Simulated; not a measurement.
Cu Kα1 powder pattern (kinematic, no thermal factors).
```json
{"2θ (°)": "16.54", "relative intensity": "56"}
{"2θ (°)": "23.47", "relative intensity": "64"}
{"2θ (°)": "28.85", "relative intensity": "20"}
{"2θ (°)": "33.43", "relative intensity": "100"}
{"2θ (°)": "37.52", "relative intensity": "30"}
{"2θ (°)": "41.26", "relative intensity": "31"}
{"2θ (°)": "48.01", "relative intensity": "72"}
{"2θ (°)": "51.12", "relative intensity": "16"}
{"2θ (°)": "54.10", "relative intensity": "14"}
{"2θ (°)": "56.98", "relative intensity": "8"}
{"2θ (°)": "59.76", "relative intensity": "25"}
{"2θ (°)": "62.47", "relative intensity": "7"}
{"2θ (°)": "65.11", "relative intensity": "16"}
{"2θ (°)": "70.24", "relative intensity": "11"}
{"2θ (°)": "72.74", "relative intensity": "9"}
{"2θ (°)": "75.21", "relative intensity": "8"}
{"2θ (°)": "77.64", "relative intensity": "3"}
{"2θ (°)": "80.06", "relative intensity": "32"}
{"2θ (°)": "82.46", "relative intensity": "6"}
{"2θ (°)": "84.84", "relative intensity": "4"}
{"2θ (°)": "89.59", "relative intensity": "25"}
```

The pattern is computed from a structure relaxed with DFT PBE, scalar-relativistic, plane waves, PAW, and for the lanthanide a 4f-in-core norm-conserving potential. No spin polarisation. Its elements are As, Er, Sr.

Q: Give the structure.

A: SrErAs3.
Space group Pm-3m (No. 221). a = 5.356 Å, b = 5.356 Å, c = 5.356 Å, α = 90.00°, β = 90.00°, γ = 90.00°
```csv
atom,site,symmetry,x,y,z
Sr,1b,m-3m,0.5000,0.5000,0.5000
Er,1a,m-3m,0.0000,0.0000,0.0000
As,3d,4/mm.m,0.5000,0.0000,0.0000
```

A pattern alone doesn't exclude other cells with like lines; this is the one computed.

Another cell of SrErAs3 relaxed alike, in R-3m, lies 259 meV/atom lower, so this cell isn't the stable form at this level.

The cell was found from a structure generator's guess, not taken from experiment.

The lanthanide is trivalent by construction, without f bands, f moments or other valences.

Wall times with 5 atoms in the input, where recorded: PBE single point, 1.7 min; PBE cell relaxation (2 runs), 1.9 to 2.2 min each. They ran on one thread of Arm Neoverse V1. Launch command: `dft run input.yaml --threads 1 --pin off --max-ram 2560MiB --backend cpu --events-out ev --progress --plain --runs-dir out`. This isn't a like-for-like benchmark. The hosts were shared, and the program was a development build.
